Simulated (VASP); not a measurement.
# KF: relaxation of the cell

KF, Fm-3m (no. 225), 2 atoms in the cell. PBEsol; PAW potentials K_sv, F (PBE set).

The cell is changed on purpose: volume scaled by 1.06.

What the run is for: cell; Relaxation passes: 3.

## Input

INCAR.step1:
```
SYSTEM = KF
GGA = PS
ISMEAR = 0
SIGMA = 0.03
LWAVE = .False.
LCHARG = .False.
NSW = 80
PREC = Accurate
LASPH = .True.
LREAL = .False.
ALGO = Normal
EDIFF = 1E-7
NELM = 120
GGA_COMPAT = .False.
IBRION = 2
ISIF = 3
EDIFFG = -0.002
NELMIN = 4
ENCUT = 840
EFERMI = MIDGAP
POTIM = 0.5
```

INCAR.step4, as INCAR.step1 but for:
```
- NSW = 80
- IBRION = 2
- ISIF = 3
- EDIFFG = -0.002
- NELMIN = 4
- POTIM = 0.5
+ ISIF = 2
```

KPOINTS:
```
Automatic mesh
0
Gamma
  9 9 9
  0 0 0
```

POSCAR.step1:
```
KF
1.0
    0.0000000000      2.7242525196      2.7242525196
    2.7242525196      0.0000000000      2.7242525196
    2.7242525196      2.7242525196      0.0000000000
K F
1 1
Direct
    0.0000000000      0.0000000000      0.0000000000
    0.5000000000      0.5000000000      0.5000000000
```

Commands (each step's output is kept before the next begins):
```
cat potpaw_PBE.64/K_sv/POTCAR potpaw_PBE.64/F/POTCAR > POTCAR
cp INCAR.step1 INCAR
cp POSCAR.step1 POSCAR
mpirun -np 1 vasp_std > vasp.out
cp CONTCAR POSCAR
mpirun -np 1 vasp_std > vasp.out
cp CONTCAR POSCAR
mpirun -np 1 vasp_std > vasp.out
cp CONTCAR POSCAR
cp INCAR.step4 INCAR
mpirun -np 1 vasp_std > vasp.out
```

## Result

- Volume (A^3): 37.583
- Pressure left (GPa): -0.01
- Ionic steps: 7
- SCF steps in all: 89

Ionic steps (each pass sets up its plane waves anew for its first cell):

| Pass | Step | Energy (eV) | Volume (A^3/atom) | Pressure (GPa) | SCF steps |
|---|---|---|---|---|---|
| 1 | 1 | -8.50529 | 20.2182 | -2.04 | 14 |
| 1 | 2 | -8.51990 | 19.4751 | -1.08 | 9 |
| 1 | 3 | -8.52458 | 18.8387 | -0.07 | 9 |
| 1 | 4 | -8.52459 | 18.7997 | 0.00 | 8 |
| 2 | 5 | -8.52384 | 18.7997 | -0.03 | 14 |
| 2 | 6 | -8.52384 | 18.7914 | -0.01 | 7 |
| 3 | 7 | -8.52384 | 18.7914 | -0.01 | 14 |

The volume after each pass is 18.7997, 18.7914, 18.7914 A^3/atom.

VASP 6.6.1 took 125 s on 1 core (Intel Xeon Platinum 8488C (Sapphire Rapids)), a shared host.
